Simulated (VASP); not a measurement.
**CF4: single point with rev-vdW-DF2**

Molecule: CF4, in a box.

```
C F
1.0
    12.54301    0.00000    0.00000
     0.00000   13.04301    0.00000
     0.00000    0.00000   13.54301
C F
1 4
Direct
  0.50000 0.50383 0.50000
  0.41086 0.46978 0.45567
  0.48034 0.52030 0.59630
  0.57752 0.43330 0.49064
  0.53129 0.59195 0.45739
```

* Program: VASP 6.6.1
* Task: single point
* Functional: rev-vdW-DF2
* Potentials or basis: VASP PAW PBE potentials, release 64 (C, F)
* Cutoff: 400 eV
* k mesh: 1 × 1 × 1
* Occupations: gaussian, width 0.01 eV
* Spin: no spin polarisation

The largest force is 0.100 eV/Å and the gap between the frontier levels is 9.76 eV.

Forces in eV/Å, atoms in the order of the input:
```
C    0.000  0.003  0.001
F    0.081  0.031  0.044
F    0.020 -0.015 -0.097
F   -0.071  0.067  0.010
F   -0.030 -0.085  0.042
```

Levels at points of the mesh, in eV from the valence-band top:
| k point | band 14 | band 15 | band 16 | band 17 | band 18 | band 19 |
| --- | --- | --- | --- | --- | --- | --- |
| (0.00, 0.00, 0.00) | 0.00 | 0.00 | 0.00 | 9.76 | 10.80 | 10.86 |

Wall time 4.9 min on 4 MPI ranks on Intel(R) Xeon(R) 6975P-C (Granite Rapids), on a shared host, peak memory 1.2 GiB a rank.

Caveat: the PAW data sets were made with another functional, which shifts forces and pressure a little.
